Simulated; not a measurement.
Method: DFT PBE, scalar-relativistic, plane waves, PAW. All cells share a 420 eV cutoff and Γ-centred k meshes spaced about 0.3 Å⁻¹ or finer (0.25 for metals, 2π included). No spin polarisation.

All energies are static (0 K, no zero-point motion).

Compare these two cells of As2Se, each relaxed at this level.

A.

Space group Pmmn:1 (No. 59). a = 3.755 Å, b = 9.821 Å, c = 4.921 Å, α = 90.00°, β = 90.00°, γ = 90.00°
```json
{"atom": "As", "site": "4e", "symmetry": "m..", "x": "0.5000", "y": "0.3148", "z": "0.8840"}
{"atom": "Se", "site": "2a", "symmetry": "mm2", "x": "0.5000", "y": "0.5000", "z": "0.2099"}
```

B.

Space group C2/m (No. 12). a = 6.910 Å, b = 3.776 Å, c = 5.160 Å, α = 90.00°, β = 100.06°, γ = 90.00°
| atom | site | symmetry | x | y | z |
| --- | --- | --- | --- | --- | --- |
| As | 4i | m | 0.6377 | 0.0000 | 0.8616 |
| Se | 2c | 2/m | 0.0000 | 0.0000 | 0.5000 |

Problem. Which form is favoured at zero pressure, and by what margin per atom?

Solution. A is lower, by 100 meV/atom. A has space group Pmmn (No. 59), 30.2 Å³/atom and no gap on its mesh; B has space group C2/m (No. 12), 22.1 Å³/atom and no gap. Counting Se atoms around As (those within 1.25 times the shortest such distance or 1.15 times the sum of covalent radii; a plus sign parts nearer from farther groups), A has As 1 and B has As 2+1. A holds As–As chains (shortest 2.54 Å); B holds As–As nets (shortest 2.57 Å). In A, As is surrounded by 1 Se at 2.43 Å and 2 As at 2.54 Å; around Se lie 2 As at 2.43 Å. In B, As is surrounded by 3 As at 2.57–2.69 Å, 2 Se at 2.71 Å and 1 Se at 3.37 Å; Se has 4 As at 2.71 Å. Both come from trial cells of a structure search, whose lowest cell (P-3m1, 24.1 Å³/atom) lies 37 meV/atom below the lower of the two.

Weakly bound directions are ill-defined at this level, which has no dispersion term (Pmmn), and this can change margins and order among such cells. The zero gap of Pmmn may come from the functional, which often closes small gaps, or the cell may be a true semimetal. Cells relaxed within their symmetry can be saddle points. Some structure types and database cells were kept out of the candidates from the start, so a known form may be missing.

Time and hardware: 3 of the runs behind this (PBE cell relaxation; inputs of 3 to 9 atoms) took 6.8 to 13 min of wall time each, on one thread of Intel Xeon at 2.5 GHz (Skylake/Cascade Lake). Launch command: `dft run input.yaml --threads 1 --pin off --max-ram 2560MiB --backend cpu --events-out ev --progress --plain --runs-dir out`. The hosts were shared, and the program was a development build.
